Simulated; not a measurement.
The calculation used DFT PBE, scalar-relativistic, plane waves, PAW. All cells share a 420 eV cutoff and Γ-centred k meshes spaced about 0.3 Å⁻¹ or finer (0.25 for metals, 2π included). Collinear spin where magnetic atoms keep a moment.

Structures of Ru2S3, relaxed with PBE:

A. (no moments)

Space group P-6m2 (No. 187). a = 3.564 Å, b = 3.564 Å, c = 7.437 Å, α = 90.00°, β = 90.00°, γ = 120.00°
```
atom  site  symmetry       x       y       z
  Ru    2g       3m. 0.0000  0.0000  0.2979
   S    2i       3m. 0.6667  0.3333  0.1661
   S    1d      -6m2  0.3333  0.6667  0.5000
```

B. (no moments)

Space group P4mm (No. 99). a = 4.028 Å, b = 4.028 Å, c = 7.236 Å, α = 90.00°, β = 90.00°, γ = 90.00°
| atom | site | symmetry | x | y | z |
| --- | --- | --- | --- | --- | --- |
| Ru | 2c | 2mm. | 0.5000 | 0.0000 | 0.0685 |
| S | 1a | 4mm | 0.0000 | 0.0000 | 0.9166 |
| S | 1b | 4mm | 0.5000 | 0.5000 | 0.8621 |
| S | 1b | 4mm | 0.5000 | 0.5000 | 0.2726 |

C. (no moments)

Space group P-3m1 (No. 164). a = 3.451 Å, b = 3.451 Å, c = 9.242 Å, α = 90.00°, β = 90.00°, γ = 120.00°
```
atom  site  symmetry       x       y       z
  Ru    2d       3m. 0.3333  0.6667  0.1877
   S    2d       3m. 0.3333  0.6667  0.7004
   S    1a      -3m. 0.0000  0.0000  0.0000
```

With PBE the energies per atom relative to A are: B +114 meV, C +91 meV.

Question: Does r2SCAN, as single points on these cells at 500 eV, keep the order?

Answer: The order stays A < C < B.

```
cell  group  coarse PBE screen (meV/atom, to 10)  PBE, fine mesh (meV/atom)  r2SCAN at the PBE cell (meV/atom)  r2SCAN pressure (GPa)  gap PBE (eV)  gap r2SCAN (eV)
   A  P-6m2                                    0                          0                                  0                   -1.8          0.00             0.00
   B   P4mm                                   70                        114                                225                   -1.4          0.00             0.00
   C  P-3m1                                  120                         91                                109                   -1.7          0.00             0.00
```

Energies count from A, gaps are read on the mesh, and pressure is positive in compression.

The k mesh leaves some 4 meV/atom of noise in the energy of each metallic cell. Weakly bound directions are ill-defined at this level, which has no dispersion term (P4mm, P-3m1), and this can change margins and order among such cells. Trial moments fell under 0.15 μB along the way in P-6m2, P4mm and P-3m1; another start might hold them. With atoms moved at random, A came back. B and C had no clear such test and can be saddle points.

Wall-clock times, where recorded: r2SCAN single point (3 runs, 5 atoms), 31 to 49 s each on one thread; PBE cell relaxation (6 runs, 5 atoms), 22 s to 3.9 min each on one thread; PBE phonon run, 3.3 min on 3 threads. They ran on Arm Neoverse V1. Launch command of the longest: `dft run input.yaml --threads 1 --pin off --max-ram 2560MiB --backend cpu --events-out ev --progress --plain --runs-dir out`. Each time covers all that its run computed. The hosts were shared with other jobs. The program was a development build.
